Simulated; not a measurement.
# Formation energy of Na₂Te in the antiCdI2 structure

Level of theory: DFT, PBE, scalar-relativistic, no spin polarisation; plane waves to 420 eV with PAW datasets, 8×8×8 k-mesh, Gaussian smearing of 0.05 eV; PAW files: the program's generated set soft_2.

The start was a prototype's sites filled with these elements. The Crystallography Open Database lists the compound in space group Fm-3m, so this is a trial structure.

The structure is trigonal, space group P-3m1 (No. 164). The conventional cell has a = 4.994 Å, b = 4.994 Å, c = 5.113 Å, α = 90.00°, β = 90.00°, γ = 120.00°. Na (site symmetry 3m) is surrounded by 3 Te at 3.08 Å. Te (site symmetry -3m) has 6 Na at 3.08 Å as nearest neighbours. (Shells end 15 % past the nearest neighbour.)

The elements were computed in their standard states with the same datasets, cutoff and functional. Total energies depend on the potentials used, so only differences within one code and one set of settings carry meaning.

Energy of the relaxed cell (3 atoms, smearing extrapolated to zero): -9955.104 eV. Elements, in eV/atom: Na -1486.415, Te -6979.958.

Q: What is the formation energy?

A: [-9955.104 − (2 × -1486.415 + 1 × -6979.958)] / 3 = -0.77 eV/atom, or -74 kJ per mole of atoms.

The value is for 0 K, without zero-point energy. A negative value shows stability against the elements alone, not against other compounds or structures.

Bader charges against formal ones: Na +0.80 (+1), Te −1.60 (−2). The cations give up 80 % of the formal charge; Bader charges stay under formal ones because the anions' density reaches into the cations' basins, though a share this high marks a strongly ionic bond.

Formal charges Na⁺, Te²⁻ balance and leave closed shells on every ion, so a band insulator is expected, and the gap is 1.11 eV.

Kohn–Sham gaps of semilocal functionals lie under measured ones, often by a third or more. These numbers lack spin–orbit coupling.

The PBE single point behind this (3 atoms in its input) took 29 s (wall time) on 2 threads of Arm Neoverse V1, with a peak memory of 0.62 GiB. Command: `dft run input.yaml --threads 2 --pin off --max-ram 2662MiB --backend cpu --events-out ev --progress --plain --runs-dir out`. The host was shared, and the program was a development build.
